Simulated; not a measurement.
A 12-atom cell of Mg3CdF8 built on the fluorite structure (relaxed group Cmmm): a single-point calculation (HSE06). The geometry is the r2SCAN minimum.

Input file:
```yaml
crystal:
  lattice:
    - [3.5621955375, -5.0799741552, 0.0]
    - [3.5621955375, 5.0799741552, 0.0]
    - [0.0, 0.0, 3.5653880157]
  atoms:
    - { symbol: Mg, position: [0.0, 0.5, 0.0] }
    - { symbol: F, position: [0.3915460777, 0.1330330415, 0.5] }
    - { symbol: F, position: [0.1330330415, 0.3915460777, 0.5] }
    - { symbol: Mg, position: [0.5, 0.5, 0.5] }
    - { symbol: F, position: [0.8602686837, 0.1397313163, 0.0] }
    - { symbol: F, position: [0.6205171134, 0.3794828866, 0.0] }
    - { symbol: Cd, position: [0.0, 0.0, 0.5] }
    - { symbol: F, position: [0.3794828866, 0.6205171134, 0.0] }
    - { symbol: F, position: [0.1397313163, 0.8602686837, 0.0] }
    - { symbol: Mg, position: [0.5, 0.0, 0.0] }
    - { symbol: F, position: [0.8669669585, 0.6084539223, 0.5] }
    - { symbol: F, position: [0.6084539223, 0.8669669585, 0.5] }
kpoints:
  mp_grid: { grid: [4, 4, 4] }
  band_path:
    path:
      - [0.0, 0.0, 0.0]
      - [-0.5, 0.5, 0.0]
      - [-0.3729284806, 0.6270715194, 0.0]
      - [0.3729284806, 0.3729284806, 0.0]
      - [0.0, 0.0, 0.5]
      - [0.3729284806, 0.3729284806, 0.5]
      - [-0.3729284806, 0.6270715194, 0.5]
      - [-0.5, 0.5, 0.5]
      - [0.0, 0.5, 0.0]
      - [0.28125, 0.28125, -0.5]
    npoints: 1
hamiltonian:
  xc: hse06
scf:
  occupations: { method: fixed }
  n_extra_bands: 7
output:
  forces: true
  stress: true
  eigenvalues: true
```

Q: What wall time did it need on 1 × NVIDIA H100 80GB HBM3 with 2 threads of AMD EPYC 7R13 Processor (Zen 3), with other jobs on the host, load about 1.1 per core, and what peak of host memory did it reach?

A: About 46 s, with a peak of 3.3 GiB.

Output, abridged:
```
Functional definition: HSE06
Crystal: 12 atoms, lattice volume = 129.038 Å³
Basis set: ecut = 420 eV, 2501 PW (Γ)
Bands: 60, of which v1, the nominal top of the filled ones, is band 53 counted from 1 (52 counted from 0)
Symmetry: 8 space group operations
Space group: Cmmm (ITA 65)
k-points: 21 of 64
Exchange kernel: α = 0.2500, screened, ω = 0.2079 Å⁻¹, Wigner–Seitz truncation, v(0) = 1037.8037 eV·Å³, q-mesh 4×4×4
preconditioner: auto → none  [insulator: Δε(μ)=7.101 eV  ℏωp=28.1 eV]
hybrid outer 1: dexx = +3.321e-2 eV, tail = 1.82e-4 eV
hybrid outer 2: dexx = +1.230e-6 eV, tail = 9.24e-8 eV, Δε = 3.04e-3 eV, ΔF = 1.04e-2 eV/Å
hybrid outer 3: dexx = +1.027e-9 eV, tail = 1.21e-9 eV, Δε = 1.52e-4 eV, ΔF = 3.64e-4 eV/Å
hybrid SCF converged: 3 outer / 13 inner (+2 warm-up)
Free energy (F): -20510.675346 eV
Fermi energy:    3.340434 eV
--- Per-component energies (eV) ---
  E_band       = -1922.271850
  E_kinetic    = 2418.599167
  E_local      = -11758.649726
  E_nonlocal   = 898.024204
  E_hartree    = 4579.250122
  E_xc         = -726.898189
  E_vxc        = -920.741939
  E_exx        = -458.137480
  E_paw        = -6301.186097
  E_vpaw       = -801.744524
  E_ewald      = -9160.745627
  E_core_change = -0.948232
--- Forces (eV/Å), atoms counted from 1 ---
  atom   1  Mg      0.00000      0.00000      0.00000
  atom   2  F       0.00059    -0.00061      0.00000
  atom   3  F       0.00059      0.00061      0.00000
  atom   4  Mg      0.00000      0.00000      0.00000
  atom   5  F       0.00000      0.00497      0.00000
  atom   6  F       0.00000      0.00704      0.00000
  atom   7  Cd      0.00000      0.00000      0.00000
  atom   8  F       0.00000    -0.00704      0.00000
  atom   9  F       0.00000    -0.00497      0.00000
  atom  10  Mg      0.00000      0.00000      0.00000
  atom  11  F     -0.00059    -0.00061      0.00000
  atom  12  F     -0.00059      0.00061      0.00000
--- Stress (GPa, compression-positive) ---
        1.097432       0.000000       0.000000
        0.000000       1.104692       0.000000
        0.000000       0.000000       1.139335
  P = ⅓ Tr σ = 1.1138 GPa (11.138 kbar)
```

The file bands.tsv (bands near the Fermi energy, numbered from 0, rounded):
```tsv
# k_distance	band_48	band_49	band_50	band_51	band_52	band_53	band_54	band_55	band_56
# fermi_ev = 3.340434
# [0, 0, 0] at k_distance = 0.000000
# [-0.5, 0.5, 0] at k_distance = 0.618427
# [-0.3729284806, 0.6270715194, 0] at k_distance = 0.842562
# [0.3729284806, 0.3729284806, 0] at k_distance = 1.597883
# [0, 0, 0.5] at k_distance = 2.697469
# [0.3729284806, 0.3729284806, 0.5] at k_distance = 3.355259
# [-0.3729284806, 0.6270715194, 0.5] at k_distance = 4.110579
# [-0.5, 0.5, 0.5] at k_distance = 4.334715
# [0, 0.5, 0] at k_distance = 5.367411
# [0.28125, 0.28125, -0.5] at k_distance = 6.302854
# levels_relative_to = fermi_ev
0.000	-0.805	-0.730	-0.301	-0.168	-0.090	7.033	11.650	12.098	12.789
0.618	-0.610	-0.574	-0.490	-0.299	-0.188	8.437	10.270	11.462	11.893
0.843	-0.661	-0.640	-0.573	-0.468	-0.155	8.446	10.569	10.607	12.879
1.598	-0.661	-0.640	-0.573	-0.468	-0.155	8.446	10.569	10.607	12.879
2.697	-0.296	-0.249	-0.222	-0.151	-0.026	10.131	11.216	13.601	14.074
3.355	-0.468	-0.328	-0.204	-0.138	-0.027	10.301	11.648	13.281	13.329
4.111	-0.468	-0.328	-0.204	-0.138	-0.027	10.301	11.648	13.281	13.329
4.335	-0.329	-0.165	-0.163	-0.120	-0.088	10.270	11.653	13.133	13.518
5.367	-0.847	-0.677	-0.636	-0.627	-0.108	8.180	9.934	12.404	12.563
6.303	-0.584	-0.568	-0.322	-0.148	0.007	10.310	11.584	13.114	13.262
```
In order the rows are Γ, Y, C₀, Σ₀, Z, A₀, E₀, T, S, Z–A₀ (0.75).

With HSE06 the valence top lies at Z–A₀ (0.75 of the way from Z) and the conduction bottom at Γ, 7.03 eV higher; the smallest vertical gap, at Γ, is 7.12 eV. The gap is the least over the mesh and the extra points. At this geometry HSE06 finds +1.1 GPa, compression counted positive: its own equilibrium volume is larger. (The program warns that its thresholds are loose for a hybrid's stress.)

Values at 0 K without nuclear motion; spin polarisation is off, and the phase may be a hypothetical one.

Spin-orbit coupling is left out.

The meshes of the hybrids are coarse, so their gaps aren't converged to the digits shown.
